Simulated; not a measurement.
The elements of this relaxed trial crystal are hidden behind letters.

```
lattice vectors (Å)
   3.1376    0.0000    0.0000
  -1.5688    2.7173    0.0000
   0.0000    0.0000   18.8078
fractional positions
X 0.6667 0.3333 0.2645
X 0.3333 0.6667 0.1307
X 0.0000 0.0000 0.9973
X 0.3333 0.6667 0.8006
X 0.6667 0.3333 0.6660
X 0.0000 0.0000 0.3981
X 0.3333 0.6667 0.5317
X 0.3333 0.6667 0.9265
Z 0.3333 0.6667 0.2312
Z 0.0000 0.0000 0.0979
Z 0.6667 0.3333 0.7682
Z 0.3333 0.6667 0.6333
Z 0.6667 0.3333 0.3652
Z 0.0000 0.0000 0.4992
```

Method: DFT PBE, scalar-relativistic, plane waves, PAW. Plane waves to 420 eV, a 12×12×2 mesh through Γ for the 14-atom cell and 0.10 eV Gaussian smearing; no spin polarisation.

| Quantity | Value |
| --- | --- |
| Space group | P3m1 (No. 156) |
| Conventional cell | a = 3.138 Å, c = 18.808 Å |
| Volume per atom | 11.45 Å³ |
| Density | 3.07 g/cm³ |
| Energy over the elements | −0.02 eV/atom |
| Gap on the 12×12×2 mesh of the 14-atom cell | 0 eV (a metal) |

Energies are uncorrected and count from the elements' standard states at the same level.

Question: X is a p-block element of period 3 and Z is a p-block element of period 2. Which elements are they?

Answer: X = Si, Z = C, so the formula is Si4C3. Density times volume gives a mean mass of 3.07 × 11.45/1.6605 = 21.2 u per atom, and this set has 21.2 u. Among the elements that the hints allow, noble gases aside, only these give it. Si on its first site is surrounded by 4 C at 1.89–1.92 Å; around Si on its second site lie 4 C at 1.89–1.91 Å; C on its first site is surrounded by 4 Si at 1.89–1.92 Å; 11 more sites not described.

Symmetry constrained the relaxation, so the result can be a saddle point.

Wall times with 14 atoms in the input, where recorded: PBE single point (2 runs), 24 to 25 s each; PBE cell relaxation (2 runs), 56 s to 3.1 min each. They ran on one thread of Intel Xeon Platinum 8259CL (Skylake/Cascade Lake). Launch command: `dft run input.yaml --threads 1 --pin off --max-ram 2560MiB --backend cpu --events-out ev --progress --plain --runs-dir out`. This isn't a like-for-like benchmark. The hosts were shared, so the times are rough. The program was a development build.
